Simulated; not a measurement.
## TlBr at 1.0 GPa: from Born charge to LO–TO splitting and polaron coupling

Method: DFT PBE, scalar-relativistic, plane waves, PAW. Plane waves to 420 eV; Γ-centred k mesh 8×8×8; fixed occupations. No spin polarisation. Phonons by linear response, acoustic sum rule imposed.

The cell is fixed (symmetry leaves no force on the atoms) and stands under 1.0 GPa:
```cif
data_structure
_symmetry_space_group_name_H-M 'P 1'
_symmetry_Int_Tables_number 1
_cell_length_a 4.7068
_cell_length_b 4.7068
_cell_length_c 4.7068
_cell_angle_alpha 60.000
_cell_angle_beta 60.000
_cell_angle_gamma 60.000
_cell_volume 73.73
loop_
_atom_site_label
_atom_site_type_symbol
_atom_site_fract_x
_atom_site_fract_y
_atom_site_fract_z
_atom_site_occupancy
Tl1 Tl 0.00000 0.00000 0.00000 1
Br1 Br 0.50000 0.50000 0.50000 1
```

The cell is the ideal cubic rocksalt prototype; this isn't the usual structure of the compound. Spin–orbit coupling is left out, which matters for heavy elements.

Linear response gives ν_TO = 57.1 cm⁻¹, Born charges ±1.896 e (positive on Tl) and ε∞ = 4.917. The primitive cell holds 73.732 Å³, and the masses are 204.380 and 79.904 amu.

Q: Find ν_LO and the static dielectric constant.

A: The long-wave field adds a restoring force: ω_LO² − ω_TO² = Z*²e²/(ε_vac ε∞ μV). In these units ν_LO² − ν_TO² = 4.92064×10⁷ Z*²/(μ V ε∞) cm⁻², with μ = m₁m₂/(m₁ + m₂) = 57.445 amu: 8492 cm⁻². So ν_LO = √(57.1² + 8492) = 108.4 cm⁻¹, and the run gives 108.4. Lyddane–Sachs–Teller then gives ε0 = ε∞ (ν_LO/ν_TO)² = 17.72, against 17.72 in the run (it forms both from the same three quantities, so the match checks the arithmetic only). Between ν_TO and ν_LO the dielectric function is negative and an undamped crystal reflects fully: a reststrahlen band from 92.2 to 175.1 μm.

Q: What do the Clausius–Mossotti polarisability and the Szigeti charge come to?

A: With the Lorentz local field, α = (3V/4π)(ε∞ − 1)/(ε∞ + 2) = 9.97 Å³ for the pair, and e_S = 3Z*/(ε∞ + 2) = 0.82 e. The Born charge includes the electrons' response to the dipole's own local field, and e_S takes that enhancement out. The Lorentz field assumes point-like polarisable ions, a poor picture once ε∞ is this large, since the electron clouds then overlap or are shared, so both numbers are formal here.

Q: How strongly does a slow electron couple to the LO mode?

A: For one isotropic parabolic band, Fröhlich's constant is α_F = (1/ε∞ − 1/ε0) √(m* Ry/ħω_LO), with Ry = 13.606 eV, ħω_LO = 13.4 meV and m* in free-electron masses: α_F = 0.1469 × 31.82 × √m* = 4.68 √m*. The band mass isn't part of this run; for m* = 0.1, 0.3 and 1 it gives 1.48, 2.56, 4.68. In weak coupling the polaron lies α_F ħω_LO below the band edge (34 meV at m* = 0.3) with a mass m*(1 + α_F/6); past α_F of about 5 or 6 that expansion fails. A semilocal functional's ε∞ tends to be too large, which taken alone lowers α_F.

Cost: 1 run of about 1.8 core-minutes, on Arm Neoverse N1 (shared hosts).